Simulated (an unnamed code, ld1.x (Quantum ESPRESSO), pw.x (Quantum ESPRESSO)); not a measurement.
From atom to crystal: RRKJ potential for lithium (Li)

lithium (Li), norm-conserving RRKJ (Kleinman–Bylander form), made with ld1.x (Quantum ESPRESSO) 7.5 (LDA (PW92), scalar-relativistic). Core [He], reference 2s1 2p0. Waves: 2p (bound, empty): rc 4.20 bohr; 2s (bound): rc 2.90 bohr. Local part: the s channel. Core correction: Bessel-smoothed model core, default radius (core density twice the valence density).

Atomic tests: cutoffs needed: 6 Ry and 6 Ry (the cutoffs (Ry, on a coarse ladder) from which the occupation-weighted sum of valence levels, in a spherical-Bessel basis at the reference potential, stays within 10 and 1 mRy of its value at 400 Ry); ghost test: no extra level below or beside the all-electron valence levels (p, s, d, f tested) (spherical-Bessel basis up to 400 Ry, 20 bohr box); largest excitation error: -7.0 meV (all-electron minus pseudo) for 2s0 2p1, out of 2 test configurations.

Crystal test: bcc Li in pw.x 7.5, no spin, 14³ k-points, Fermi–Dirac smearing 0.01 Ry, cutoffs 50/200 Ry. The reference is all-electron LAPW (unnamed code) with the same functional, mesh and smearing; V0 and B0 come from Birch–Murnaghan fits to the pressures at five volumes. Errors are pseudo minus all-electron; Δ is the rms difference of the E(V) curves that follow from these fits, minima aligned, over ±6 % about the mean V0. Mesh and smearing are coarse, so the numbers serve the comparison and aren't converged zero-temperature values; the lattice is a test structure that the element need not adopt.

All-electron: a0 = 3.366 Å (V0 = 19.06 Å³/atom), B0 = 15.0 GPa.

How far does the potential miss the all-electron equation of state?

mean pressure error (GPa): -0.72. The pressure does not cross zero within the volumes sampled, so no fit is given. The largest radius (4.20 bohr) exceeds half the bond length (2.76 bohr), so the spheres overlap, which is one possible source of error among others. This is a poor potential for the solid.

| V (Å³/atom) | P all-electron (GPa) | P pseudo (GPa) |
| --- | --- | --- |
| 18.133 | 0.82 | -0.05 |
| 18.610 | 0.38 | -0.41 |
| 19.087 | -0.02 | -0.73 |
| 19.564 | -0.37 | -1.01 |
| 20.041 | -0.69 | -1.27 |

At the middle volume, how do free energy and pressure move when the wave cutoff is lowered (ecutrho kept at four times it)?

```tsv
cutoff (Ry)	shift of F (meV/atom)	shift of P (GPa)
22	+0.2	-0.00
30	+0.0	-0.00
40	+0.0	+0.00
```

Input at the middle volume:

```
&control
  calculation='scf', prefix='x', pseudo_dir='./', outdir='./tmp', tstress=.true., disk_io='low'
/
&system
  ibrav=0, nat=1, ntyp=1, ecutwfc=50, ecutrho=200, nbnd=7,
  occupations='smearing', smearing='fd', degauss=0.01
/
&electrons
  conv_thr=1e-09, mixing_beta=0.4, electron_maxstep=70
/
ATOMIC_SPECIES
Li 1.0 Li.UPF
CELL_PARAMETERS angstrom
  -1.68354952 1.68354952 1.68354952
  1.68354952 -1.68354952 1.68354952
  1.68354952 1.68354952 -1.68354952
ATOMIC_POSITIONS crystal
Li 0.0000 0.0000 0.0000
K_POINTS automatic
14 14 14 0 0 0
```

```bash
pw.x < Li.scf.in > Li.scf.out
```

Lines of the output:

```
Message from routine setup:
     using ibrav=0 with symmetry is DISCOURAGED, use correct ibrav instead
     lattice parameter (alat)  =       5.5104  a.u.
     unit-cell volume          =     128.8055 (a.u.)^3
     number of electrons       =         1.00
     number of Kohn-Sham states=            7
     kinetic-energy cutoff     =      50.0000  Ry
     charge density cutoff     =     200.0000  Ry
     scf convergence threshold =      1.0E-09
     Exchange-correlation= PW
     number of k points=   104  Fermi-Dirac smearing, width (Ry)=  0.0100
     iteration #  1     ecut=    50.00 Ry     beta= 0.40
     total energy              =      -0.96906553 Ry
     estimated scf accuracy    <       0.00045458 Ry
     iteration #  2     ecut=    50.00 Ry     beta= 0.40
     total energy              =      -0.96901876 Ry
     estimated scf accuracy    <       0.00016195 Ry
     iteration #  3     ecut=    50.00 Ry     beta= 0.40
     the Fermi energy is     0.5038 ev
!    total energy              =      -0.96901915 Ry
     estimated scf accuracy    <          3.5E-10 Ry
     smearing contrib. (-TS)   =      -0.00225309 Ry
     The total energy is F=E-TS. E is the sum of the following terms:
     one-electron contribution =       0.43708520 Ry
     hartree contribution      =       0.00143953 Ry
     xc contribution           =      -0.83334461 Ry
     ewald contribution        =      -0.57194618 Ry
     convergence has been achieved in   3 iterations
          total   stress  (Ry/bohr**3)                   (kbar)     P=       -7.26
```

The run at the middle volume (104 k-points, 3 iterations) took about 2.3 s on one core of a shared host (Neoverse-V2, 96 threads, 742 GiB, load 18).
